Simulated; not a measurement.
## V started on a Na site in rocksalt NaF, 64 atoms, charge −1

All numbers come from an electronic-structure code (PAW, plane waves, no spin–orbit coupling) at the single k point (¼, ¼, ¼) without its symmetry partners. The atoms were relaxed with PBEsol in a fixed cell; other functionals are single points on those atoms unless said otherwise. The valence top and gap of the host come from its small cell on a dense mesh, with the band extrema sought between the mesh points, lined up by the mean potential, PBEsol gap 6.20 eV, r²SCAN gap 7.15 eV. The charge correction uses an assumed dielectric constant of 5.1.

Cell: a = 9.260 Å, b = 9.260 Å, c = 9.260 Å, α = 90.00°, β = 90.00°, γ = 90.00°.

Nearest atoms after relaxation, from the placed atom (for vacancies from the middle of the vacant sites): F at 2.10 Å, F at 2.10 Å, F at 2.10 Å, F at 2.10 Å, F at 2.10 Å, F at 2.10 Å, Na at 3.31 Å, Na at 3.31 Å.

Chemical potentials μ are those of reference phases of the elements at zero temperature by the same functional (the usual solids, diamond for C, grey Sn, and the molecules H2, N2, O2, F2, Cl2, Br2 and S8).

| functional | E(defect) − E(host) − Σ nμ + q·E_VBM (eV) | monopole (eV) | alignment (eV) | formation energy at E_F = VBM (eV) | moment (μB) | wall time, shared host |
| --- | --- | --- | --- | --- | --- | --- |
| PBEsol | 11.38 | 0.43 | -0.36 | 11.45 | 3.0 | 11 s on NVIDIA GB200 (relaxation) |

**Question.** Estimate the formation energy and moment that r²SCAN gives on these atoms.

**Answer.** 11.75 eV at E_F = VBM (11.69 eV before the monopole term 0.43 eV and the alignment -0.37 eV), moment 3.0 μB.

**Question.** How does the monopole term follow by hand for this cubic cell?

**Answer.** q²·α·e²/(4πε₀)/(2εL) with the Madelung constant α = 2.837 and e²/4πε₀ = 14.40 eV·Å: 1 × 2.837 × 14.40 / (2 × 5.1 × 9.260) = 0.43 eV.

r²SCAN one-electron levels near the gap (the ten most localised at most), from the host's valence top, not corrected for the charge's images:

```tsv
level (eV)	spin	filling	atoms sharing it	element of the atom with most weight
4.80	up	1.00	1.4	V
4.80	up	1.00	1.4	V
4.80	up	1.00	1.4	V
7.29	up	1.00	62.0	spread
7.34	down	1.00	62.9	spread
```

The charge may sit partly in a band of the host, at the cell's one k point and not at the band edge; then the formation energy is too high and the charge correction doesn't apply as it stands.

All elements are taken at their own reference at once; growth conditions shift these energies, within the limits that competing phases set.

One k point and a cell of this size can leave errors of several tenths of an eV in such numbers.
